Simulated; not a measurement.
Computed with DFT PBE, scalar-relativistic, plane waves, PAW. All cells share a 420 eV cutoff and Γ-centred k meshes spaced about 0.3 Å⁻¹ or finer (0.25 for metals, 2π included). No spin polarisation in the final relaxations.

Each of these unrelaxed guesses is relaxed in cell and atoms within its symmetry. A guess keeps its type if space group and coordination stay and the shape of the cell changes little (axis ratios within about 15 %, angles within 6°); the volume may change.

1. Si3Ge2

```cif
data_structure
_symmetry_space_group_name_H-M 'R-3m:H'
_symmetry_Int_Tables_number 166
_cell_length_a 3.9000
_cell_length_b 3.9000
_cell_length_c 47.7500
_cell_angle_alpha 90.000
_cell_angle_beta 90.000
_cell_angle_gamma 120.000
_cell_volume 628.97
loop_
_atom_site_label
_atom_site_type_symbol
_atom_site_symmetry_multiplicity
_atom_site_Wyckoff_symbol
_atom_site_fract_x
_atom_site_fract_y
_atom_site_fract_z
_atom_site_occupancy
Si1 Si 6 c 0.00000 0.00000 0.22500 1
Si2 Si 6 c 0.00000 0.00000 0.17500 1
Si3 Si 6 c 0.33333 0.66667 0.24167 1
Ge1 Ge 6 c 0.00000 0.00000 0.02500 1
Ge2 Ge 6 c 0.33333 0.66667 0.29167 1
```

2. Cd4Se3

```cif
data_structure
_symmetry_space_group_name_H-M 'Cmmm'
_symmetry_Int_Tables_number 65
_cell_length_a 8.1509
_cell_length_b 11.0691
_cell_length_c 3.8911
_cell_angle_alpha 90.000
_cell_angle_beta 90.000
_cell_angle_gamma 90.000
_cell_volume 351.06
loop_
_atom_site_label
_atom_site_type_symbol
_atom_site_symmetry_multiplicity
_atom_site_Wyckoff_symbol
_atom_site_fract_x
_atom_site_fract_y
_atom_site_fract_z
_atom_site_occupancy
Cd1 Cd 4 j 0.50000 0.76415 0.50000 1
Cd2 Cd 4 g 0.74248 0.00000 0.00000 1
Se1 Se 4 e 0.25000 0.25000 0.00000 1
Se2 Se 2 d 0.00000 0.00000 0.50000 1
```

3. Sn2Bi2O

```cif
data_structure
_symmetry_space_group_name_H-M 'C2/m'
_symmetry_Int_Tables_number 12
_cell_length_a 7.9762
_cell_length_b 4.6679
_cell_length_c 7.3672
_cell_angle_alpha 90.000
_cell_angle_beta 90.222
_cell_angle_gamma 90.000
_cell_volume 274.30
loop_
_atom_site_label
_atom_site_type_symbol
_atom_site_symmetry_multiplicity
_atom_site_Wyckoff_symbol
_atom_site_fract_x
_atom_site_fract_y
_atom_site_fract_z
_atom_site_occupancy
Sn1 Sn 4 i 0.33266 0.00000 0.23801 1
Bi1 Bi 4 i 0.33201 0.00000 0.85825 1
O1 O 2 c 0.00000 0.00000 0.50000 1
```

Q: Which keep their type?

A: Guess 1 keeps its type.

| guess | kept | start group | end group | V start (Å³/atom) | V end | b/a and c/a, end over start | nearest neighbours start | nearest neighbours end |
| --- | --- | --- | --- | --- | --- | --- | --- | --- |
| 1 | yes | R-3m | R-3m | 21.0 | 21.7 | 1.00, 1.00 | Ge 4, Si 4 | Ge 4, Si 4 |
| 2 | no | Cmmm | Cmmm | 25.1 | 26.7 | 1.27, 1.13 | Cd 4/5, Se 6 | Cd 5, Se 4/6 |
| 3 | no | C2/m | C2/m | 27.4 | 35.1 | 0.89, 0.82 | Bi 4, O 12, Sn 4 | Bi 4, O 2, Sn 1 |

Neighbours count within 15 % of an atom's shortest distance; end groups are read at 0.02 Å (0.05 Å in metals).

These runs have no spin–orbit coupling, which can matter for Bi. Kohn–Sham gaps at this level usually fall short of measured ones. The Sn2Bi2O C2/m cell has imaginary phonons, to 53i cm⁻¹ on its k mesh, which in a cell without a gap can be an artefact. Without a clear test, and held by symmetry: Si3Ge2 R-3m and Cd4Se3 Cmmm.

In counts of neighbours, a slash parts the counts of unlike sites.

Cost: 6 of the runs behind this (inputs of 5 to 10 atoms; 1 unconverged or failed) lasted 23 s to 8.7 min of wall time each (median 1.8 min), on one thread of various AMD EPYC, Arm Neoverse and Intel Xeon processors. Launch command: `dft run input.yaml --threads 1 --pin off --max-ram 2560MiB --backend cpu --events-out ev --progress --plain --runs-dir out`. The hosts were shared, and the program was a development build.
